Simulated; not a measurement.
Relaxing gold (dhcp)

The calculation used DFT, LDA (PW92), plane waves (420 eV) with PAW, scalar-relativistic. (PAW data from PBE, frozen cores regenerated.)

k-point mesh 13×13×4, Fermi-Dirac smearing 0.1 eV, no spin polarisation. Cell and atoms relax.

Starting structure:

```
Au
1.0
     2.88375    0.00000    0.00000
    -1.44187    2.49740    0.00000
     0.00000    0.00000    9.41832
Au
4
Direct
  0.00000 0.00000 0.00000
  0.00000 0.00000 0.50000
  0.33333 0.66667 0.25000
  0.66667 0.33333 0.75000
```

Question: What cell does the relaxation end in?

Answer: P6_3/mmc with a = 2.844 Å, c = 9.468 Å (c/a = 3.330); 16.58 Å³ per atom against 16.96 at the start (-2.3 %).

Question: How much energy does the relaxation gain?

Answer: 6.7 meV per atom.

Timing: the run behind this (4 atoms in its input) needed 5.8 s of wall time on 2 threads of AMD EPYC 9R45 (Zen 5). The host was shared with other jobs. The program was a development build.
